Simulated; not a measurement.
# k/2H: the band gap up the ladder of functionals

An exercise on one series of results from a longer session: the logs are not shown, and one member is left open.

Program: an electronic-structure code. PAW datasets, plane waves. Simulation only: spin-unpolarised, and no claim that this is the phase found in nature.

**The cell**

The cell was relaxed beforehand with r2SCAN+rVV10.

Space group Pmmn (No. 59), orthorhombic; a = 3.303 Å, b = 13.117 Å, c = 5.723 Å in the conventional setting, 20.66 Å³ an atom. Near W stand 6 Se at 2.52–2.53 Å; near Se stand 2 W at 2.53 Å and 1 Mo at 2.53 Å; near Mo stand 6 Se at 2.53 Å; near Se stand 1 W at 2.52 Å and 2 Mo at 2.53 Å.

As a file:

```
W Se Mo
1.0
     3.30306    0.00000    0.00000
     0.00000   13.11703    0.00000
     0.00000    0.00000    5.72274
W Se Mo
2 8 2
Direct
  0.50000 0.50000 0.58451
  0.00000 0.00000 0.41549
  0.00000 0.62646 0.41675
  0.50000 0.12646 0.58325
  0.00000 0.37354 0.41675
  0.50000 0.87354 0.58325
  0.50000 0.62674 0.91645
  0.00000 0.12674 0.08355
  0.50000 0.37326 0.91645
  0.00000 0.87326 0.08355
  0.00000 0.50000 0.08220
  0.50000 0.00000 0.91780
```

Set-up of the first run:

File input.yaml:

```yaml
crystal:
  lattice:
    - [3.3030572756, 0.0, 0.0]
    - [0.0, 13.1170340932, 0.0]
    - [0.0, 0.0, 5.722739009]
  atoms:
    - { symbol: W, position: [0.5, 0.5, 0.5845136123] }
    - { symbol: W, position: [0.0, 0.0, 0.4154863877] }
    - { symbol: Se, position: [0.0, 0.6264605112, 0.4167528117] }
    - { symbol: Se, position: [0.5, 0.1264605112, 0.5832471883] }
    - { symbol: Se, position: [0.0, 0.3735394888, 0.4167528117] }
    - { symbol: Se, position: [0.5, 0.8735394888, 0.5832471883] }
    - { symbol: Mo, position: [0.0, 0.5, 0.0821962115] }
    - { symbol: Mo, position: [0.5, 0.0, 0.9178037885] }
    - { symbol: Se, position: [0.5, 0.6267369159, 0.9164492587] }
    - { symbol: Se, position: [0.0, 0.1267369159, 0.0835507413] }
    - { symbol: Se, position: [0.5, 0.3732630841, 0.9164492587] }
    - { symbol: Se, position: [0.0, 0.8732630841, 0.0835507413] }
kpoints:
  mp_grid: { grid: [8, 2, 4] }
  band_path:
    path:
      - [[0.0, 0.0, 0.0], [0.5, 2.002091687568e-33, 1.336852196499e-34], [0.5, 0.5, 8.461712662963e-19], [9.465192969825e-51, 0.5, 8.461712662963e-19], [0.0, 0.0, 0.0], [9.543805554472e-52, -5.233346185285e-35, 0.5], [0.5, 2.154619687172e-33, 0.5], [0.5, 0.5, 0.5], [1.116358972343e-50, 0.5, 0.5], [9.543805554472e-52, -5.233346185285e-35, 0.5]]
      - [[0.5, 2.002091687568e-33, 1.336852196499e-34], [0.5, 2.154619687172e-33, 0.5]]
      - [[9.465192969825e-51, 0.5, 8.461712662963e-19], [1.116358972343e-50, 0.5, 0.5]]
      - [[0.5, 0.5, 8.461712662963e-19], [0.5, 0.5, 0.5]]
    npoints: 10
hamiltonian:
  xc: pbe
scf:
  occupations: { method: fermi_dirac, width: 0.02 }
  n_extra_bands: 7
output:
  forces: true
  stress: true
  eigenvalues: true
  write_density: true
  write_potential: true
  elf: true
  volumetric_format: npy
```

Steps of the session up to this table: PBE bands along the symmetry lines; r2SCAN; Single point with HSE06; PBE+SOC at the same geometry; PBE0.

One of the session's tables, all rows but one given; the rest of the session is left out.

| level | gap (eV) |
| --- | --- |
| PBE | 0.93 |
| r2SCAN | 1.05 |
| HSE06 | ? |
| PBE+SOC | 0.90 |
| PBE0 | 2.07 |

**Question.** Estimate the row for HSE06.

**Answer.** gap (eV): 1.43. In the column «gap (eV)» it lies between r2SCAN (1.05) and PBE0 (2.07).

Meshes: PBE 8×2×4, r2SCAN 8×2×4, HSE06 4×2×4, PBE+SOC 8×2×4, PBE0 4×2×4

What this shows: The gap runs from 0.90 eV (PBE+SOC) to 2.07 eV (PBE0). Against HSE06, PBE is short by 0.50 eV, at 65 % of it, and r2SCAN 74 %. PBE0 lies 0.65 eV above HSE06, which differs from it by screening the long-range exchange.

Caveats from the session: Warnings in the runs' records: stress exchange threshold loose, stress scf threshold loose.

Time and hardware: 5 timed runs behind this (inputs of 12 atoms) needed 11 s to 3.2 min of wall time each (median 22 s), on one NVIDIA H100 GPU, with 2 threads of AMD EPYC 7R13 (Zen 3). For example: r2SCAN single point, 11 s; PBE band structure, 22 s; HSE06 single point, 2.8 min; PBE0 single point, 3.2 min. The times give a sense of scale, and aren't a controlled comparison. The hosts were shared, and the program was a development build.
